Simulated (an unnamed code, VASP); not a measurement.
Fe in VASP and in the unnamed code

INCAR

```
SYSTEM = Fe
  PREC = Accurate
  ENCUT = 520
  EDIFF = 1E-6
  ISMEAR = -1
  SIGMA = 0.1
  LREAL = .False.
  LASPH = .True.
  NELM = 100
  ALGO = Normal
  ISIF = 2
  LWAVE = .False.
  LCHARG = .False.
  GGA = RE
  NBANDS = 10
```

The input KPOINTS:

```
Automatic mesh
0
Gamma
  15 15 15
  0 0 0
```

POSCAR

```
Fe
1.0
    2.2201412597      0.0000000000      0.0000000000
    0.0000000000      2.2201412597      0.0000000000
    0.0000000000      0.0000000000      2.2201412597
Fe
1
Direct
    0.0000000000      0.0000000000      0.0000000000
```

Input for the unnamed code:

```yaml
crystal:
  lattice:
    - [2.2201412597, 0.0, 0.0]
    - [0.0, 2.2201412597, 0.0]
    - [0.0, 0.0, 2.2201412597]
  atoms:
    - { symbol: Fe, position: [0.0, 0.0, 0.0] }
hamiltonian:
  xc: revpbe
  pseudopotentials:
    kind: paw
    paw:
      Fe: "pseudopotentials/Fe.paw"
basis:
  ecutwfc: 420
  fft_grid_basis: typed
kpoints:
  mp_grid: { grid: [15, 15, 15], shift: [0, 0, 0] }
magnetization:
  spin_polarized: false
scf:
  occupations: { method: fermi_dirac, width: 0.1 }
  lower_state_search: "off"
output:
  stress: true
```

Alike in both runs: task single point; functional revPBE; k mesh 15 × 15 × 15; occupations fermi-dirac, width 0.1 eV; no spin polarisation.

```csv
,VASP,unnamed code
version,VASP 6.6.1,unnamed code
potentials or method,"VASP PAW PBE potentials, release 64 (Fe)","plane waves (420 eV) with PAW, scalar-relativistic"
plane-wave cutoff (eV),520,420
valence electrons in the cell,8,16
```

The unnamed code gave:

```
pressure (GPa) : 19.4
```

Problem. What did VASP give for the same quantities?

Solution. Pressure (GPa): 18.3.

With one functional, cell and mesh, what is left measures potentials, basis and numerics. The two sets of potentials don't hold the same shells in valence.

Caveats: so large a pressure means that the cell lies far from this level's equilibrium, or that cutoff or potentials fall short (VASP); the potentials were made for another functional, which shifts forces and pressure (VASP); the run has no spin polarisation. Spin polarisation is off, so any magnetic state and its effect on volume and gap are missing.

How long it took:

|  | VASP | unnamed code |
| --- | --- | --- |
| wall time | not given | 0.6 s |
| run on | 1 core | 2 threads |
| processor | Intel Xeon Platinum 8488C (Sapphire Rapids) | Arm Neoverse V2 |
| launch command | `mpirun -np 1 vasp_std > vasp.out` | not recorded |

Each time is that of a single run on a shared host, so it is rough. A run may also have computed things that aren't shown. The unnamed code was a development build. These times show the scale of the cost.
